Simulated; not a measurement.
# Mo/AlN/W: conductance against the thickness of the layer, part 4 of 6

Wanted: T(E), the conductance and its decay constant for Mo/AlN/W. The lower electrode is Mo bcc(001), the upper one W bcc(001); the barrier is AlN zinc blende(001) (Al and N faces). In the first transport cell, after relaxation, the nearest pair of electrode and barrier is Mo–Al at 2.82 Å, at a slant, at the lower face and W–N at 2.50 Å, at a slant, at the upper one. All share a net of side 3.15 Å, which strains the lower electrode by +0.0 %, the upper one by -0.6 % and the barrier by +1.2 %, against typed lattice constants near PBE's. The first steps treat the bulk electrodes alone.

PBE DFT, plane waves, PAW files (the session's first sound run).

So far, transmission at the Fermi level (a spin, zone mean): step 5 (the open system: T(E)) 0.00227. Also channels of the lower lead: step 5 1.62.

**6. Conductance on a fine mesh, atomic planes in the barrier 4, gap between the electrodes 6.34 Å**

Level of this step: PBE DFT, plane waves, PAW files; ballistic transmission by layer matching between semi-infinite leads.

System of this step: Mo/AlN/W. The cell holds 26 atoms: 11 Mo, 2 Al, 2 N and 11 W. Cell: a = 3.150 Å, b = 3.150 Å, c = 51.983 Å, α = 90.0°, β = 90.0°, γ = 90.0°. Regions: left electrode, 11 atoms (11 Mo); barrier, 4 atoms (2 Al and 2 N); right electrode, 11 atoms (11 W). Vacuum lies along c.

The conductance needs T(E) within ten thermal energies of the Fermi level, on steps under 1.5 kT, and a finer mesh (26×26), since the current can rest on few wavevectors.

The input, input.yaml:

```yaml
crystal:
  lattice:
    - [3.15, 0.0, 0.0]
    - [0.0, 3.15, 0.0]
    - [0.0, 0.0, 51.9832957868]
  atoms:
    - { symbol: Mo, position: [0.0, 0.0, 0.1346586417] }
    - { symbol: Mo, position: [0.5, 0.5, 0.1651224147] }
    - { symbol: Mo, position: [0.0, 0.0, 0.1955861876] }
    - { symbol: Mo, position: [0.5, 0.5, 0.2260499606] }
    - { symbol: Mo, position: [0.0, 0.0, 0.2565137336] }
    - { symbol: Mo, position: [0.5, 0.5, 0.2869775066] }
    - { symbol: Mo, position: [0.0, 0.0, 0.3174412796] }
    - { symbol: Mo, position: [0.5, 0.5, 0.3479050526] }
    - { symbol: Mo, position: [0.0, 0.0, 0.3783688256] }
    - { symbol: Mo, position: [0.5, 0.5, 0.4088325986] }
    - { symbol: Mo, position: [0.0, 0.0, 0.43615564] }
    - { symbol: Al, position: [0.5, 0.5, 0.4694436548] }
    - { symbol: "N", position: [0.0, 0.5, 0.492148134] }
    - { symbol: Al, position: [0.0, 0.0, 0.5125012967] }
    - { symbol: "N", position: [0.5, 0.0, 0.5362561378] }
    - { symbol: W, position: [0.0, 0.5, 0.5580317821] }
    - { symbol: W, position: [0.5, 0.0, 0.58751531] }
    - { symbol: W, position: [0.0, 0.5, 0.6183848709] }
    - { symbol: W, position: [0.5, 0.0, 0.6492544318] }
    - { symbol: W, position: [0.0, 0.5, 0.6801239928] }
    - { symbol: W, position: [0.5, 0.0, 0.7109935537] }
    - { symbol: W, position: [0.0, 0.5, 0.7418631146] }
    - { symbol: W, position: [0.5, 0.0, 0.7727326756] }
    - { symbol: W, position: [0.0, 0.5, 0.8036022365] }
    - { symbol: W, position: [0.5, 0.0, 0.8344717974] }
    - { symbol: W, position: [0.0, 0.5, 0.8653413583] }
kpoints:
  mp_grid: { grid: [8, 8, 1] }
scf:
  occupations: { method: fermi_dirac, width: 0.1 }
  max_iter: 150
hamiltonian:
  xc: pbe
output:
  transmission:
    kmesh: [26, 26]
    e_range: [-0.26, 0.27]
    de: 0.0375
    leads: [[4, 5], [20, 21]]
```

Command:

```sh
> dft run input.yaml --threads 4 --pin off --max-ram 12288MiB --backend cpu --events-out ev --progress --plain --runs-dir out
```

Numbers of over 12 decimals in the logs are rounded to 6 here.

What it wrote:

```text
[...]
Crystal: 26 atoms, lattice volume = 515.804 Å³
Basis set: ecut = 420 eV, 10165 PW (Γ)
Bands: 195, of which v1, the nominal top of the filled ones, is band 162 counted from 1 (161 counted from 0)
Symmetry: 4 space group operations
[...]
k-points: 25 of 64
[...]
SCF iter   1: F=—  HF=-170588.494404 eV  |F-HF|=—  |Δ(HF+E_count)|=         —  Δρ=1.03e-2  dr2=3.15e1  ethr=1.77e-3  ⟨swp⟩=8.0  Hψ=21908  notcnv=0
[...]
SCF iter  10: F=-170588.135684 eV  HF=-170588.135684 eV  |F-HF|=1.69e-8  |Δ(HF+E_count)|=   1.37e-8  Δρ=1.28e-6  dr2=3.17e-8  ethr=3.09e-11  ⟨swp⟩=7.4  Hψ=12329  notcnv=0
SCF 1 converged in 10 iterations: F = -170588.135684 eV  dr2 = 3.17e-8
[...]
transmission: 961 of 9604 steps passed
transmission: 1921 of 9604 steps passed
[...]
transmission: 9604 of 9604 steps passed
SCF converged after 10 iterations
Free energy (F): -170588.135684 eV
[...]
Internal energy: -170587.589989 eV  (E = F + TS)
E sigma→0 (E₀):  -170587.862836 eV
Entropy (-TS):   -0.545695 eV (-20.988 meV/atom)
Fermi energy:    14.487777 eV
[...]
--- Band table (eV; the first three rows and the last of 25) ---
  k-point 0: bands = [... 158 lower, 13.9216, 14.0622, 14.0920, 14.1342, 14.1386, 14.2102, 14.2612, 14.3605, ... 29 higher]
  k-point 1: bands = [... 158 lower, 13.9407, 14.2049, 14.2718, 14.3408, 14.3591, 14.3779, 14.5208, 14.6183, ... 29 higher]
  k-point 2: bands = [... 158 lower, 14.0551, 14.1293, 14.1498, 14.1624, 14.4271, 14.7726, 14.8111, 14.8407, ... 29 higher]
  k-point 24: bands = [... 158 lower, 15.3398, 15.5849, 15.5974, 16.0672, 16.1550, 16.2787, 16.2844, 16.4078, ... 29 higher]
--- Transmission ---
  basis      : 89 plane waves across, 49 finite elements along
  points     : 196, standing for a mesh of 26 x 26
  filling    : by the input's occupations and mesh, since the crystals that have channels conduct as metals do. If one of these is a semiconductor, that mesh has misplaced its level
[...]
filled         : 13.3 meV under the level at which it is neutral
    channels       : 1.606509e0 a spin
    conductance    : 1.2483e15 S/m² at 300 K; may be off by some 0.0 % by where its bands' edges are placed, 4.5 % from the k-mesh, 0.1 % from the distance to neutral
    slowest decay  : 0.0161 /Å at (0.1923, 0.2308)
[...]
filled         : 34.9 meV under the level at which it is neutral
    channels       : 1.198225e0 a spin
[...]
slowest decay  : 0.0375 /Å at (0.4231, 0.4231)
  junction   : crystal 0 to crystal 1, 14.82 to 36.86 Å
    transmission   : 5.839128e-2 a spin
    conductance    : 4.7807e13 S/m² at 300 K (4.7100e13 on every other point, 4.8211e13 on every other energy)
    error estimate : 0.8 % from the energy spacing and 0.2 % from band edges of the leads and from resonances (wavevectors taken as independent; lower de), 28.2 % from the k-mesh, 84.2 % from the steps of its leads' Hamiltonians or their offsets (lay more layers), 6.0 % from the distance to neutral
    resistance     : 1.9988e-2 Ω µm² beyond half of each lead's own
```

The job ended after 9.1 min (4 threads of Intel Xeon Platinum 8488C (Sapphire Rapids), shared host; peak memory 3.2 GiB; 27 min of CPU time).

This step gave:

```
free energy                                         : -170588.1357 eV
Fermi energy                                        : 14.49 eV
transmission at the Fermi level (a spin, zone mean) : 0.05839
channels of the lower lead                          : 1.607
channels of the upper lead                          : 1.198
potential step in the lower lead                    : 60.8 meV
ballistic conductance of the lower lead             : 1.25e15 S/m²
potential step in the upper lead                    : 32.1 meV
ballistic conductance of the upper lead             : 9.46e14 S/m²
junction conductance                                : 4.78e13 S/m²
error estimates by source, in the log's order       : 0.8, 0.2, 28.2, 84.2, 6 %
resistance-area product beyond the leads            : 0.01999 Ω um²
```

One spin. Transmission, zone mean against energy, zero at the Fermi level:

```csv
energy (eV),"transmission, zone mean"
-0.260,0.100
-0.223,0.0990
-0.185,0.0866
-0.147,0.0747
-0.110,0.0639
-0.072,0.0665
-0.035,0.0669
0.003,0.0584
0.040,0.0601
0.077,0.0516
0.115,0.0488
0.152,0.0456
0.190,0.0471
0.228,0.0601
0.265,0.0668
```

One spin. Open channels, zone mean against energy, zero at the Fermi level:

```csv
energy (eV),lower lead,upper lead
-0.260,1.51,1.12
-0.223,1.61,1.10
-0.185,1.61,1.13
-0.147,1.59,1.12
-0.110,1.59,1.13
-0.072,1.60,1.17
-0.035,1.64,1.17
0.003,1.61,1.20
0.040,1.59,1.24
0.077,1.57,1.29
0.115,1.67,1.25
0.152,1.75,1.28
0.190,1.84,1.34
0.228,1.90,1.41
0.265,2.06,1.48
```

Transmission over k1 and k2. At 0.0025 eV from the Fermi level.

Ten even steps from '0' (0.000) to '9' (0.836):
```
00000000000121210000000000
00000000000011100000000000
00000000000400040000000000
00000000000046400000000000
00000000000120210000000000
00000000010100010100000000
00000000090000000900000000
00000000000000000000000000
00000020021000001200200000
00000038222111112228300000
11000010212211122120100001
11000000006310136000000001
11000000007400047000000001
11000000006310136000000001
11000010212211122120100001
00000038222111112228300000
00000020021000001200200000
00000000000000000000000000
00000000090000000900000000
00000000010100010100000000
00000000000120210000000000
00000000000046400000000000
00000000000400040000000000
00000000000011100000000000
00000000000121210000000000
00000000000221220000000000
```
Columns: k1 (b1) from -0.5 to 0.462; rows upwards: k2 (b2) from -0.5 to 0.462.

G = 4.8e13 S/m² (1/G = 0.0209 Ω µm²). The largest error estimate is 84 %, from the leads' potential steps. In the worse lead the potential repeats within 61 meV, which the program flags as too much for a lead, so G carries that doubt. By hand, Landauer's formula with T at one energy: G = (e²/h) ΣT / A = 3.874e-5 S × 0.117 / 9.922 Å² = 4.6e13 S/m², with T summed over both spins. The printed value averages T over the Fermi window and is 1.0 times this.

**7. Conductance, atomic planes in the barrier 6, gap between the electrodes 8.51 Å**

System of this step: Mo/AlN/W. The cell holds 28 atoms: 11 Mo, 3 Al, 3 N and 11 W. Cell: a = 3.150 Å, b = 3.150 Å, c = 54.155 Å, α = 90.0°, β = 90.0°, γ = 90.0°. Regions: left electrode, 11 atoms (11 Mo); barrier, 6 atoms (3 Al and 3 N); right electrode, 11 atoms (11 W). Vacuum lies along c.

Barrier layers are added or taken out in the middle, and the relaxed faces stay.

The input, input.yaml:

```yaml
crystal:
  lattice:
    - [3.15, 0.0, 0.0]
    - [0.0, 3.15, 0.0]
    - [0.0, 0.0, 54.1547594182]
  atoms:
    - { symbol: Mo, position: [0.0, 0.0, 0.1292591838] }
    - { symbol: Mo, position: [0.5, 0.5, 0.1585014395] }
    - { symbol: Mo, position: [0.0, 0.0, 0.1877436952] }
    - { symbol: Mo, position: [0.5, 0.5, 0.2169859509] }
    - { symbol: Mo, position: [0.0, 0.0, 0.2462282066] }
    - { symbol: Mo, position: [0.5, 0.5, 0.2754704623] }
    - { symbol: Mo, position: [0.0, 0.0, 0.304712718] }
    - { symbol: Mo, position: [0.5, 0.5, 0.3339549737] }
    - { symbol: Mo, position: [0.0, 0.0, 0.3631972294] }
    - { symbol: Mo, position: [0.5, 0.5, 0.3924394851] }
    - { symbol: Mo, position: [0.0, 0.0, 0.4186669443] }
    - { symbol: Al, position: [0.5, 0.5, 0.4506201971] }
    - { symbol: "N", position: [0.0, 0.5, 0.4724142863] }
    - { symbol: Al, position: [0.0, 0.0, 0.4919513406] }
    - { symbol: "N", position: [0.5, 0.0, 0.5123962544] }
    - { symbol: Al, position: [0.5, 0.5, 0.5323575956] }
    - { symbol: "N", position: [0.0, 0.5, 0.5548510487] }
    - { symbol: W, position: [0.5, 0.0, 0.575753547] }
    - { symbol: W, position: [0.0, 0.5, 0.6040548628] }
    - { symbol: W, position: [0.5, 0.0, 0.6336866354] }
    - { symbol: W, position: [0.0, 0.5, 0.663318408] }
    - { symbol: W, position: [0.5, 0.0, 0.6929501806] }
    - { symbol: W, position: [0.0, 0.5, 0.7225819532] }
    - { symbol: W, position: [0.5, 0.0, 0.7522137258] }
    - { symbol: W, position: [0.0, 0.5, 0.7818454984] }
    - { symbol: W, position: [0.5, 0.0, 0.811477271] }
    - { symbol: W, position: [0.0, 0.5, 0.8411090436] }
    - { symbol: W, position: [0.5, 0.0, 0.8707408162] }
kpoints:
  mp_grid: { grid: [8, 8, 1] }
scf:
  occupations: { method: fermi_dirac, width: 0.1 }
  max_iter: 150
hamiltonian:
  xc: pbe
output:
  transmission:
    kmesh: [26, 26]
    e_range: [-0.26, 0.27]
    de: 0.0375
    leads: [[4, 5], [22, 23]]
```

What it wrote:

```text
[...]
Crystal: 28 atoms, lattice volume = 537.351 Å³
Basis set: ecut = 420 eV, 10581 PW (Γ)
Bands: 200, of which v1, the nominal top of the filled ones, is band 166 counted from 1 (165 counted from 0)
Symmetry: 4 space group operations
[...]
k-points: 25 of 64
[...]
SCF iter   1: F=—  HF=-171512.549704 eV  |F-HF|=—  |Δ(HF+E_count)|=         —  Δρ=9.87e-3  dr2=3.50e1  ethr=1.77e-3  ⟨swp⟩=8.1  Hψ=22668  notcnv=0
[...]
SCF iter  10: F=-171512.214583 eV  HF=-171512.214583 eV  |F-HF|=1.19e-8  |Δ(HF+E_count)|=   1.15e-8  Δρ=1.17e-6  dr2=2.67e-8  ethr=3.01e-11  ⟨swp⟩=7.5  Hψ=12706  notcnv=0
SCF 1 converged in 10 iterations: F = -171512.214583 eV  dr2 = 2.67e-8
[...]
transmission: 1000 of 9996 steps passed
transmission: 2000 of 9996 steps passed
[...]
transmission: 9996 of 9996 steps passed
SCF converged after 10 iterations
Free energy (F): -171512.214583 eV
[...]
Internal energy: -171511.666981 eV  (E = F + TS)
E sigma→0 (E₀):  -171511.940782 eV
Entropy (-TS):   -0.547602 eV (-19.557 meV/atom)
Fermi energy:    14.265043 eV
[...]
--- Band table (eV; the first three rows and the last of 25) ---
  k-point 0: bands = [... 162 lower, 13.6594, 13.8323, 13.8448, 13.9136, 13.9198, 13.9875, 14.0393, 14.1418, ... 30 higher]
  k-point 1: bands = [... 162 lower, 13.7217, 13.9836, 14.0501, 14.1195, 14.1417, 14.1548, 14.2988, 14.3994, ... 30 higher]
  k-point 2: bands = [... 162 lower, 13.8339, 13.9071, 13.9315, 13.9815, 14.2068, 14.5483, 14.5894, 14.6174, ... 30 higher]
  k-point 24: bands = [... 162 lower, 14.9709, 15.3350, 15.4049, 15.7640, 15.8443, 16.0549, 16.0615, 16.1847, ... 30 higher]
--- Transmission ---
  basis      : 89 plane waves across, 51 finite elements along
  points     : 196, standing for a mesh of 26 x 26
[...]
filled         : 13.0 meV under the level at which it is neutral
    channels       : 1.606509e0 a spin
[...]
slowest decay  : 0.0162 /Å at (0.1923, 0.2308)
[...]
filled         : 36.5 meV under the level at which it is neutral
    channels       : 1.198225e0 a spin
[...]
slowest decay  : 0.0353 /Å at (0.4231, 0.4231)
  junction   : crystal 0 to crystal 1, 14.82 to 39.03 Å
    transmission   : 1.838766e-2 a spin
[...]
resistance     : 6.4769e-2 Ω µm² beyond half of each lead's own
```

It took 10 min on 4 threads; peak memory 3.4 GiB; 28 min of CPU time.

This step gave:

- free energy: -171512.2146 eV
- Fermi energy: 14.27 eV
- transmission at the Fermi level (a spin, zone mean): 0.01839
- potential step in the lower lead: 60.4 meV
- potential step in the upper lead: 31.6 meV
- ballistic conductance of the upper lead: 9.44e14 S/m²
- junction conductance: 1.52e13 S/m²
- error estimates by source, in the log's order: 0, 0.1, 25.1, 98.2, 2.6 %
- resistance-area product beyond the leads: 0.06477 Ω um²

One spin. Table of transmission, zone mean by energy, zero at the Fermi level:

```csv
energy (eV),"transmission, zone mean"
-0.260,0.0234
-0.223,0.0239
-0.185,0.0227
-0.147,0.0279
-0.110,0.0230
-0.072,0.0241
-0.035,0.0192
0.003,0.0184
0.040,0.0188
0.077,0.0180
0.115,0.0193
0.152,0.0206
0.190,0.0204
0.228,0.0162
0.265,0.0110
```

One spin. Open channels, zone mean against energy, zero at the Fermi level:

```csv
energy (eV),lower lead,upper lead
-0.260,1.51,1.12
-0.223,1.61,1.12
-0.185,1.61,1.13
-0.147,1.59,1.12
-0.110,1.59,1.13
-0.072,1.60,1.17
-0.035,1.62,1.17
0.003,1.61,1.20
0.040,1.59,1.24
0.077,1.57,1.29
0.115,1.67,1.25
0.152,1.75,1.27
0.190,1.86,1.34
0.228,1.90,1.39
0.265,2.06,1.46
```

Transmission over k1 and k2. At 0.0025 eV from the Fermi level; zeros and values more than six decades under the largest are shown at that floor.

log10 of the mean of each cell; the least values stand at a floor. Values, 12 rows by 16 columns:
```
-1.1 -1.4 -6.3 -6.3 -6.3 -6.3 -1.8 -1.5 -1.5 -1.6 -2.2 -6.3 -6.3 -6.3 -2.1 -1.2
-6.3 -6.3 -6.3 -6.3 -6.3 -6.3 -1.2 -0.8 -1.6 -0.7 -2.8 -6.3 -6.3 -6.3 -6.3 -6.3
-6.3 -6.3 -6.3 -6.3 -6.3 -2.8 -1.6 -1.3 -1.7 -1.3 -1.9 -3.5 -6.3 -6.3 -6.3 -6.3
-6.3 -6.3 -6.3 -2.9 -2.8 -2.2 -2.1 -2.7 -3.7 -2.4 -2.0 -2.9 -2.6 -6.3 -6.3 -6.3
-2.5 -2.7 -3.1 -2.0 -1.5 -1.5 -1.3 -1.4 -1.5 -1.4 -1.3 -1.6 -1.7 -2.3 -3.0 -2.6
-2.2 -2.5 -3.1 -2.8 -3.3 -2.4 -0.8 -1.0 -1.5 -0.8 -1.0 -2.6 -3.2 -2.9 -2.8 -2.4
-2.2 -2.6 -2.8 -2.6 -2.2 -1.8 -1.0 -1.1 -1.4 -1.0 -1.1 -1.9 -2.4 -2.7 -2.7 -2.4
-3.2 -3.1 -6.3 -2.1 -1.6 -1.7 -1.6 -1.9 -1.9 -1.9 -1.5 -1.7 -1.7 -2.4 -3.7 -3.0
-6.3 -6.3 -6.3 -6.3 -4.9 -2.5 -1.9 -2.1 -3.2 -1.9 -2.0 -3.2 -6.3 -6.3 -6.3 -6.3
-6.3 -6.3 -6.3 -6.3 -6.3 -3.8 -1.2 -0.9 -1.5 -0.8 -2.1 -4.6 -6.3 -6.3 -6.3 -6.3
-1.5 -2.2 -6.3 -6.3 -6.3 -6.3 -1.4 -1.1 -1.7 -1.0 -2.6 -6.3 -6.3 -6.3 -6.3 -1.8
-1.2 -1.2 -6.3 -6.3 -6.3 -6.3 -1.9 -1.4 -1.4 -1.5 -2.4 -6.3 -6.3 -6.3 -1.8 -1.0
```
Columns: k1 (b1) from -0.5 to 0.462; rows upwards: k2 (b2) from -0.5 to 0.462.

G = 1.5e13 S/m² (1/G = 0.0657 Ω µm²), 0.32 times the step before of this kind. The largest error estimate is 98 %, from the leads' potential steps. In the worse lead the potential repeats within 60 meV, which the program flags as too much for a lead, so G carries that doubt.

**8. Conductance on a fine mesh, 30 atoms**

System of this step: Mo/AlN/W. The cell holds 30 atoms: 11 Mo, 4 Al, 4 N and 11 W. Cell: a = 3.150 Å, b = 3.150 Å, c = 56.326 Å, α = 90.0°, β = 90.0°, γ = 90.0°. Regions: left electrode, 11 atoms (11 Mo); barrier, 8 atoms (4 Al and 4 N); right electrode, 11 atoms (11 W). Vacuum lies along c.

Barrier layers are added or taken out in the middle, and the relaxed faces stay.

The input, input.yaml:

```yaml
crystal:
  lattice:
    - [3.15, 0.0, 0.0]
    - [0.0, 3.15, 0.0]
    - [0.0, 0.0, 56.3262230496]
  atoms:
    - { symbol: Mo, position: [0.0, 0.0, 0.1242760409] }
    - { symbol: Mo, position: [0.5, 0.5, 0.1523909621] }
    - { symbol: Mo, position: [0.0, 0.0, 0.1805058833] }
    - { symbol: Mo, position: [0.5, 0.5, 0.2086208045] }
    - { symbol: Mo, position: [0.0, 0.0, 0.2367357257] }
    - { symbol: Mo, position: [0.5, 0.5, 0.2648506469] }
    - { symbol: Mo, position: [0.0, 0.0, 0.2929655681] }
    - { symbol: Mo, position: [0.5, 0.5, 0.3210804893] }
    - { symbol: Mo, position: [0.0, 0.0, 0.3491954105] }
    - { symbol: Mo, position: [0.5, 0.5, 0.3773103316] }
    - { symbol: Mo, position: [0.0, 0.0, 0.4025266814] }
    - { symbol: Al, position: [0.5, 0.5, 0.4332480866] }
    - { symbol: "N", position: [0.0, 0.5, 0.4542019797] }
    - { symbol: Al, position: [0.0, 0.0, 0.4729858502] }
    - { symbol: "N", position: [0.5, 0.0, 0.4926425807] }
    - { symbol: Al, position: [0.5, 0.5, 0.5114819532] }
    - { symbol: "N", position: [0.0, 0.5, 0.5311941383] }
    - { symbol: Al, position: [0.0, 0.0, 0.5503859387] }
    - { symbol: "N", position: [0.5, 0.0, 0.5720122342] }
    - { symbol: W, position: [0.0, 0.5, 0.5921089085] }
    - { symbol: W, position: [0.5, 0.0, 0.6193191645] }
    - { symbol: W, position: [0.0, 0.5, 0.6478085862] }
    - { symbol: W, position: [0.5, 0.0, 0.6762980078] }
    - { symbol: W, position: [0.0, 0.5, 0.7047874294] }
    - { symbol: W, position: [0.5, 0.0, 0.733276851] }
    - { symbol: W, position: [0.0, 0.5, 0.7617662726] }
    - { symbol: W, position: [0.5, 0.0, 0.7902556942] }
    - { symbol: W, position: [0.0, 0.5, 0.8187451159] }
    - { symbol: W, position: [0.5, 0.0, 0.8472345375] }
    - { symbol: W, position: [0.0, 0.5, 0.8757239591] }
kpoints:
  mp_grid: { grid: [8, 8, 1] }
scf:
  occupations: { method: fermi_dirac, width: 0.1 }
  max_iter: 150
hamiltonian:
  xc: pbe
output:
  transmission:
    kmesh: [26, 26]
    e_range: [-0.26, 0.27]
    de: 0.0375
    leads: [[4, 5], [24, 25]]
```

What it wrote:

```text
[...]
Crystal: 30 atoms, lattice volume = 558.897 Å³
Basis set: ecut = 420 eV, 11029 PW (Γ)
Bands: 204, of which v1, the nominal top of the filled ones, is band 170 counted from 1 (169 counted from 0)
Symmetry: 4 space group operations
[...]
k-points: 25 of 64
[...]
channels       : 1.606509e0 a spin
[...]
slowest decay  : 0.0162 /Å at (0.1923, 0.2308)
[...]
filled         : 36.4 meV under the level at which it is neutral
    channels       : 1.198225e0 a spin
[...]
slowest decay  : 0.0354 /Å at (0.4231, 0.4231)
  junction   : crystal 0 to crystal 1, 14.82 to 41.20 Å
    transmission   : 3.611542e-3 a spin
[...]
resistance     : 2.8890e-1 Ω µm² beyond half of each lead's own
[key lines of the parts left out:]
SCF converged after 10 iterations
Free energy (F): -172436.404163 eV
Fermi energy:    14.063451 eV
```

Wall time 12 min (4 threads); peak memory 3.6 GiB.

G = 3.5e12 S/m² (1/G = 0.290 Ω µm²), 0.23 times the step before of this kind. The largest error estimate is 122 %, from the leads' potential steps. In the worse lead the potential repeats within 60 meV, which the program flags as too much for a lead, so G carries that doubt.

[end of part 4 of 6]

[Logs are printed without paths, hosts, clocks, repeated set-up lines and the standing remarks that a program may print on its own settings, such as how far it seeks lower states.]

[Hosts, paths, dates, database ids (printed as entryN), source tags and the programs' standing remarks are cut or masked in the printed files.]
